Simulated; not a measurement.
HfSi2: relaxed-ion elastic tensor

Level of theory: DFT PBE, scalar-relativistic, plane waves, PAW. Settings: 420 eV plane-wave cutoff, Γ-centred 8×6×6 mesh, Gaussian smearing of 0.10 eV. No spin polarisation.

Equilibrium structure at this level:
```
Hf Si
1.0
     3.62921    0.00000    0.00000
     0.00000    5.75544    0.00000
     0.00000    0.00000    5.05969
Hf Si
2 4
Direct
  0.00000 0.00000 0.62936
  0.50000 0.50000 0.37064
  0.00000 0.20583 0.14503
  0.00000 0.79417 0.14503
  0.50000 0.70583 0.85497
  0.50000 0.29417 0.85497
```

The structure comes from a generated guess, relaxed at this level; another structure or a mixture of phases may lie lower. In a metal, frequencies and elastic constants depend on the k mesh and the smearing, soft modes and shear constants most. Spin–orbit coupling is left out, which matters for heavy elements.

Task: Give the relaxed-ion elastic constants (GPa, Voigt order xx yy zz yz xz xy, on the Cartesian axes of the cell above).

Result:
C11 = 187.5, C12 = 107.5, C13 = 59.7, C22 = 186.3, C23 = 72.4, C33 = 315.9, C44 = 103.4, C55 = 44.0, C66 = 88.6 GPa; the others vanish.

Task: Is the crystal stable against homogeneous strain?

Result: Yes: the least eigenvalue of the tensor is 44.0 GPa.

Task: And the moduli of a polycrystal (Hill averages)?

Result: B = 129 GPa, G = 71 GPa, E = 179 GPa, ν = 0.27.

The PBE elastic-constant run behind this (6 atoms in its input) took 44 min of wall time on one thread of Arm Neoverse N1, with a peak memory of 0.71 GiB. The command was `dft run input.yaml --threads 1 --pin off --max-ram 2560MiB --backend cpu --events-out ev --progress --plain --runs-dir out`. The host was shared, so the time is rough. The program was a development build.
